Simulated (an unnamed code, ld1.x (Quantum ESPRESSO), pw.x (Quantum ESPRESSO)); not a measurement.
## Equation-of-state test of one ultrasoft potential (neodymium)

| Item | Value |
| --- | --- |
| Element | neodymium (Nd) |
| Generator | ld1.x (Quantum ESPRESSO) 7.5 |
| Type | ultrasoft |
| Functional | PBE |
| Relativity | scalar-relativistic |
| Frozen core | [Kr] 4d10 |
| Valence charge | 14 |
| Reference configuration | 4f4 5s2 5p6 5d0 6s2 6p0 |
| Partial waves | 5s (bound): rcut 2.50, rcutus 2.85 bohr; 6s (bound): rcut 2.50, rcutus 2.85 bohr; 5p (bound): rcut 2.25, rcutus 2.70 bohr; 6p (bound, empty): rcut 2.25, rcutus 2.70 bohr; 5d (bound, empty): rcut 2.50, rcutus 3.35 bohr; 5d channel at 3.7 Ry: rcut 2.50, rcutus 3.35 bohr; 4f (bound): rcut 1.45, rcutus 1.80 bohr; 4f channel at 1.45 Ry: rcut 1.45, rcutus 1.80 bohr |
| Local potential | all-electron potential smoothed inside 3.25 bohr (lloc = -2) |
| Core correction | none |
| Augmentation charge | PSQ, inside the norm-conserving radii |

Atomic tests: cutoffs needed: 40 Ry and 70 Ry (the cutoffs (Ry, on a coarse ladder) from which the occupation-weighted sum of valence levels, in a spherical-Bessel basis at the reference potential, stays within 10 and 1 mRy of its value at 400 Ry); ghost test: no extra level below or beside the all-electron valence levels (s, p, d, f tested) (spherical-Bessel basis up to 400 Ry, 20 bohr box); configuration tests: test run stopped at test 6 of 7 (negative rho), 2 before it not solved.

Crystal test: fcc Nd in pw.x 7.5, no spin, 12³ k-points, Fermi–Dirac smearing 0.01 Ry, cutoffs 85/680 Ry. The lattice is a test structure that the element need not adopt, and mesh and smearing are coarse. Spin polarisation and strong correlation are left out, which matters for this element.

pw.x input:

```
&control
  calculation='scf', prefix='x', pseudo_dir='./', outdir='./tmp', tstress=.true., disk_io='none'
/
&system
  ibrav=0, nat=1, ntyp=1, ecutwfc=85, ecutrho=680, nbnd=15,
  occupations='smearing', smearing='fd', degauss=0.01
/
&electrons
  conv_thr=1e-09, mixing_beta=0.4, electron_maxstep=70
/
ATOMIC_SPECIES
Nd 1.0 Nd.UPF
CELL_PARAMETERS angstrom
  0.00000000 2.29845517 2.29845517
  2.29845517 0.00000000 2.29845517
  2.29845517 2.29845517 0.00000000
ATOMIC_POSITIONS crystal
Nd 0.0000 0.0000 0.0000
K_POINTS automatic
12 12 12 0 0 0
```

```bash
pw.x < Nd.scf.in > Nd.scf.out
```

Task: How does the run end?

Result: It converges; the pressure is 12.40 GPa against 0.02 GPa from all-electron LAPW. The largest radius (3.35 bohr) exceeds half the bond length (3.07 bohr), so the spheres overlap, which is one possible source of error among others. This is a poor potential for the solid. Atomic configuration tests: test run stopped at test 6 of 7 (negative rho), 2 before it not solved. The log shows:

```
     scf convergence threshold =      1.0E-09
     Exchange-correlation= PBE
     number of k points=    72  Fermi-Dirac smearing, width (Ry)=  0.0100
     iteration #  1     ecut=    85.00 Ry     beta= 0.40
     total energy              =    -111.10989097 Ry
     estimated scf accuracy    <       5.45094699 Ry
     iteration #  2     ecut=    85.00 Ry     beta= 0.40
     total energy              =    -113.28430411 Ry
     estimated scf accuracy    <       9.77241322 Ry
     iteration #  3     ecut=    85.00 Ry     beta= 0.40
     total energy              =    -112.72395149 Ry
     estimated scf accuracy    <       2.15745535 Ry
     iteration #  4     ecut=    85.00 Ry     beta= 0.40
     total energy              =    -113.41487554 Ry
     estimated scf accuracy    <       4.62206447 Ry
     [... 17 iterations left out ...]
     iteration # 22     ecut=    85.00 Ry     beta= 0.40
     total energy              =    -113.41872308 Ry
     estimated scf accuracy    <       0.00000009 Ry
     iteration # 23     ecut=    85.00 Ry     beta= 0.40
     total energy              =    -113.41872309 Ry
     estimated scf accuracy    <          2.8E-09 Ry
     iteration # 24     ecut=    85.00 Ry     beta= 0.40
     total energy              =    -113.41872310 Ry
     estimated scf accuracy    <       0.00000001 Ry
     iteration # 25     ecut=    85.00 Ry     beta= 0.40
     the Fermi energy is    17.4343 ev
!    total energy              =    -113.41872310 Ry
     estimated scf accuracy    <          3.7E-10 Ry
     smearing contrib. (-TS)   =      -0.04564027 Ry
     The total energy is F=E-TS. E is the sum of the following terms:
     one-electron contribution =     -14.39293780 Ry
     hartree contribution      =      18.46029229 Ry
     xc contribution           =     -13.99354545 Ry
     ewald contribution        =    -103.44689186 Ry
     convergence has been achieved in  25 iterations
          total   stress  (Ry/bohr**3)                   (kbar)     P=      124.05
     Message from routine punch:
     Nothing written, as per user request (disk_io='none')
```

One of the runs behind this took 2.5 s (wall time) on one thread of Arm Neoverse V2. The machine was shared with other jobs, which can slow a run.
